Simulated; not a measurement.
# Lu5Si9Pt10: frames of a relaxation, V_Si, charge +0, atoms relaxed at the host's cell

Computed with a plane-wave PAW code (scalar-relativistic, PAW set soft_2): PBEsol, no spin polarisation, 420 eV cutoff, k-mesh 3×3×3.

Positions in Å and forces in eV/Å; free energies count from the last frame.

```
24
Lattice="-6.158 -2.053 4.889 -2.053 6.158 -4.889 2.053 -6.158 -4.889" Properties=species:S:1:pos:R:3:forces:R:3 pbc="T T T" step=1 dE=0.263eV
Lu   -2.053   -2.053   -4.889    0.038   -0.022    0.021
Lu    0.000    0.000    0.000   -0.096   -0.077   -0.073
Lu   -2.053    2.053   -4.889   -0.116    0.068   -0.009
Lu   -4.105   -4.105    0.000    0.072    0.101   -0.056
Lu   -4.105    0.000    0.000    0.076   -0.024   -0.063
Pt   -4.105   -2.053    2.444   -0.130   -0.158   -0.011
Pt   -1.984   -0.041   -2.506   -0.611   -0.034    0.528
Pt   -2.019   -4.087   -2.449   -0.562    0.137    0.152
Pt    0.000   -2.053   -7.333    0.003    0.169   -0.032
Pt   -6.158    0.000   -2.444    0.130   -0.080    0.077
Pt   -4.105    2.053   -2.444    0.237   -0.011   -0.098
Pt    0.013   -2.108   -2.474   -0.266    0.549    0.242
Pt   -2.053    0.000   -7.333   -0.064    0.096    0.048
Pt   -6.158    0.000    2.444    0.059    0.147    0.028
Pt   -4.082   -2.025   -2.558    0.096   -0.280    0.735
Si    0.000    0.000   -6.026    0.399   -0.027   -0.229
Si   -2.053    2.053   -1.138   -0.039   -0.373   -0.263
Si   -6.158    2.053   -1.138   -0.132    0.020   -0.127
Si   -2.053   -6.158   -1.138   -0.008    0.274   -0.165
Si   -4.120    4.143   -3.755    0.127   -0.350   -0.772
Si   -6.158   -2.053    1.138    0.323   -0.277   -0.037
Si    0.000   -4.105   -3.751   -0.053   -0.180   -0.106
Si   -4.105   -4.105   -3.751    0.220    0.033    0.191
Si   -4.105    0.000   -3.751    0.297    0.298    0.020
```

```
24
Lattice="-6.158 -2.053 4.889 -2.053 6.158 -4.889 2.053 -6.158 -4.889" Properties=species:S:1:pos:R:3:forces:R:3 pbc="T T T" step=2 dE=0.046eV
Lu   -2.042   -2.057   -4.884   -0.014    0.006   -0.081
Lu   -0.010   -0.011   -0.012    0.040    0.016    0.009
Lu   -2.075    2.061   -4.897    0.056   -0.014   -0.033
Lu   -4.097   -4.092   -0.005   -0.016   -0.023   -0.001
Lu   -4.092    0.004   -0.010   -0.018   -0.006    0.005
Pt   -4.089   -2.057    2.411   -0.077   -0.040    0.002
Pt   -2.011   -0.071   -2.432   -0.204    0.165    0.263
Pt   -2.067   -4.049   -2.413    0.029   -0.040    0.134
Pt   -0.012   -2.050   -7.357    0.031    0.064   -0.013
Pt   -6.147   -0.007   -2.448   -0.056   -0.003   -0.009
Pt   -4.087    2.057   -2.472    0.040   -0.001   -0.039
Pt   -0.039   -2.075   -2.427    0.034    0.064    0.157
Pt   -2.047   -0.027   -7.363   -0.075    0.140    0.018
Pt   -6.155    0.015    2.439   -0.030   -0.022   -0.013
Pt   -4.031   -2.035   -2.461   -0.182   -0.061    0.354
Si    0.021   -0.010   -6.031    0.127    0.033   -0.132
Si   -2.055    2.039   -1.140    0.020   -0.134   -0.079
Si   -6.161    2.060   -1.151   -0.058   -0.021   -0.050
Si   -2.044   -6.145   -1.148    0.030    0.046   -0.056
Si   -4.107    4.112   -3.862    0.028   -0.111   -0.299
Si   -6.172   -2.066    1.149    0.202   -0.006   -0.041
Si   -0.029   -4.093   -3.734    0.106   -0.136   -0.023
Si   -4.097   -4.079   -3.748   -0.001   -0.058   -0.018
Si   -4.072   -0.016   -3.742   -0.013    0.140   -0.057
```

```
24
Lattice="-6.158 -2.053 4.889 -2.053 6.158 -4.889 2.053 -6.158 -4.889" Properties=species:S:1:pos:R:3:forces:R:3 pbc="T T T" step=5 dE=0.000eV
Lu   -2.048   -2.054   -4.894    0.004    0.001    0.002
Lu    0.021    0.006   -0.007   -0.001   -0.008    0.002
Lu   -2.042    2.036   -4.896   -0.007    0.002    0.000
Lu   -4.116   -4.111   -0.007   -0.001    0.002    0.005
Lu   -4.107    0.015   -0.007    0.008    0.000    0.001
Pt   -4.077   -2.067    2.387    0.006   -0.003    0.009
Pt   -2.033   -0.059   -2.382    0.009   -0.006   -0.005
Pt   -2.061   -4.046   -2.380   -0.007    0.006   -0.012
Pt   -0.019   -2.041   -7.388   -0.004    0.000    0.004
Pt   -6.153    0.000   -2.451    0.001   -0.002   -0.004
Pt   -4.085    2.076   -2.500   -0.004    0.007    0.005
Pt   -0.053   -2.067   -2.384   -0.001   -0.009   -0.003
Pt   -2.060   -0.029   -7.392   -0.007    0.003    0.009
Pt   -6.153    0.003    2.436   -0.002   -0.008   -0.002
Pt   -4.042   -2.039   -2.383    0.001    0.013   -0.003
Si    0.008   -0.012   -6.037    0.000   -0.003   -0.008
Si   -2.059    2.047   -1.147   -0.006    0.005   -0.011
Si   -6.155    2.064   -1.148   -0.001    0.005   -0.014
Si   -2.035   -6.154   -1.149    0.005   -0.003   -0.008
Si   -4.101    4.103   -3.955    0.004   -0.001   -0.002
Si   -6.171   -2.082    1.153    0.010   -0.003    0.004
Si   -0.027   -4.090   -3.735    0.001   -0.007    0.010
Si   -4.082   -4.073   -3.737   -0.007   -0.001    0.013
Si   -4.069   -0.018   -3.737   -0.002    0.010    0.008
```

Wall times: PBEsol single point (25 atoms), 4.2 s; PBEsol cell relaxation (2 runs, 5 atoms), 7.6 to 12 s each; PBEsol relaxation (24 atoms), 1.7 min. They ran on 8 threads of Intel Xeon Platinum 8488C (Sapphire Rapids). Launch command: `dft run input.yaml --threads 8 --pin off --max-ram 14336MiB --backend cpu --events-out ev --progress --plain --runs-dir out`. The times give a sense of scale, and aren't a controlled comparison. The machines were shared, and the program was a development build.
